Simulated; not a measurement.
Zincblende YSb, relaxed with r2SCAN, was run under altered settings. All numbers are computed, without spin polarisation but where a row says otherwise.

```xyz
2
Lattice="0.0000 3.4683 3.4683 3.4683 0.0000 3.4683 3.4683 3.4683 0.0000" Properties=species:S:1:pos:R:3 pbc="T T T"
Y     0.0000    0.0000    0.0000
Sb    1.7341    1.7341    1.7341
```

The base run's other keys:
```yaml
kpoints:
  mp_grid: { grid: [4, 4, 4] }
hamiltonian:
  xc: hse06
scf:
  occupations: { method: fixed }
  n_extra_bands: 4
```

It takes 14 iterations with 1639 plane waves at 420 eV and 8 k points, and leaves a mean stress of -0.01 GPa. The gap over this mesh is 2.101 eV.

Outcomes, with energy and stress as changes against the base:
```tsv
setting	outcome	ΔF (meV/atom)	Δ mean stress (GPa)	gap on the mesh (eV)	iterations
PBE hybrid, exx coeff 0.2, omega 0.5 1/Å	converged	–	+0.2	1.661	14
PBE hybrid, exx coeff 0.3, omega 0.5 1/Å	converged	–	+0.1	1.767	14
scf.exx.q_mesh: [3, 3, 3]	refused	–	–	–	–
scf.exx.max_outer_iter: 1	refused	–	–	–	–
scf.mixing.ndim: 2	converged	0.0	0.0	2.101	15
scf.occupations: fermi_dirac 0.5	not converged	–	–	–	22
```
A dash marks a value that wasn't obtained or can't be compared. Stress is positive in compression.

- PBE hybrid, exx coeff 0.2, omega 0.5 1/Å. That is 20 % exact exchange, screened with ω = 0.5 1/Å, against HSE06's 25 % screened at 0.208 1/Å. The mean stress moves by +0.2 GPa and the gap on the mesh by -0.439 eV (to 1.661). Totals of different functionals aren't comparable.
- PBE hybrid, exx coeff 0.3, omega 0.5 1/Å. That is 30 % exact exchange, screened with ω = 0.5 1/Å, against HSE06's 25 % screened at 0.208 1/Å. The mean stress moves by +0.1 GPa and the gap on the mesh by -0.334 eV (to 1.767). Totals of different functionals aren't comparable.
- scf.exx.q_mesh: [3, 3, 3]. The program doesn't start. Error: invalid value for `scf.exx.q_mesh`: must divide elementwise kpoints.mp_grid.grid
- scf.exx.max_outer_iter: 1. It is rejected at once. Error: invalid value for `scf.exx.max_outer_iter`: an exchange loop that starts behind the semilocal warm-up accepts no state before cycle 2, and this deck runs one: type 2 or more, or drop the key
- scf.occupations: fermi_dirac 0.5. The iterations end on a state that fails one of the program's checks, so there is no result. Error: refused after 3 iterations: little_group_invariance = 2.84e-3 (threshold 2.00e-3); the state that met every other criterion of the hybrid outer loop has lost the crystal's symmetry and is not regaining it fast enough for `scf.exx.max_outer_iter` (outer cycles, not inner-SCF steps) […]

Within 1 meV an atom, 0.1 GPa and 0.005 eV of the base stay: scf.mixing.ndim: 2.

No spin-orbit coupling is included; it can move band edges with weight on the heavy atoms by tenths of an eV.

The program warns that its thresholds are loose for a hybrid's stress.

The meshes of the hybrids are coarse, so their gaps aren't converged to the digits shown.
